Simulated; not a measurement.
**AlPt2, before and after**

The cell of AlPt2 is invented: random cell by space group and Wyckoff sites (Fm-3m, No. 225). Lengths were set from tabulated atomic sizes, so they are only a guess.

start.cif

```cif
data_structure
_symmetry_space_group_name_H-M 'Fm-3m'
_symmetry_Int_Tables_number 225
_cell_length_a 6.0486
_cell_length_b 6.0486
_cell_length_c 6.0486
_cell_angle_alpha 90.000
_cell_angle_beta 90.000
_cell_angle_gamma 90.000
_cell_volume 221.29
loop_
_atom_site_label
_atom_site_type_symbol
_atom_site_symmetry_multiplicity
_atom_site_Wyckoff_symbol
_atom_site_fract_x
_atom_site_fract_y
_atom_site_fract_z
_atom_site_occupancy
Al1 Al 4 a 0.00000 0.00000 0.00000 1
Pt1 Pt 8 c 0.25000 0.75000 0.75000 1
```

The calculation used DFT PBE, scalar-relativistic, plane waves, PAW. Cutoff 420 eV, Gaussian smearing, Γ-centred meshes. Cell and atoms relax first on a coarse mesh and then on a finer one. In between, the cell is made exact in the group found at 0.06 Å. In metals the finer mesh still leaves noise of several meV/atom or more. The steps can't lower the symmetry of their start. No spin polarisation.

end.cif

```cif
data_structure
_symmetry_space_group_name_H-M 'Fm-3m'
_symmetry_Int_Tables_number 225
_cell_length_a 5.8239
_cell_length_b 5.8239
_cell_length_c 5.8239
_cell_angle_alpha 90.000
_cell_angle_beta 90.000
_cell_angle_gamma 90.000
_cell_volume 197.53
loop_
_atom_site_label
_atom_site_type_symbol
_atom_site_symmetry_multiplicity
_atom_site_Wyckoff_symbol
_atom_site_fract_x
_atom_site_fract_y
_atom_site_fract_z
_atom_site_occupancy
Al1 Al 4 a 0.00000 0.00000 0.00000 1
Pt1 Pt 8 c 0.25000 0.75000 0.75000 1
```

The symmetry stays Fm-3m (No. 225). The end has the fluorite type. The volume per atom shrinks by 10.7 %, from 18.4 to 16.5 Å³. The shortest distance goes from 2.62 Å (Al–Pt) to 2.52 Å (Al–Pt).

```
Volume per atom                             : 16.46 Å³
Density                                     : 14.03 g/cm³
Energy over the elements                    : −0.79 eV/atom
Gap on the 14×14×14 mesh of the 3-atom cell : 0 eV (a metal)
```

Formation energies are uncorrected and refer to the elements' standard structures at the same level. Whether it is stable depends on the other phases of the system, which aren't compared here.

The last run used Gaussian smearing of 0.10 eV. Spin–orbit coupling, which can matter for Pt, is left out. A structure relaxed within its symmetry needn't be a true minimum. In all, the 3 runs took 23 s on 1 thread of Arm Neoverse V2, on a shared host.
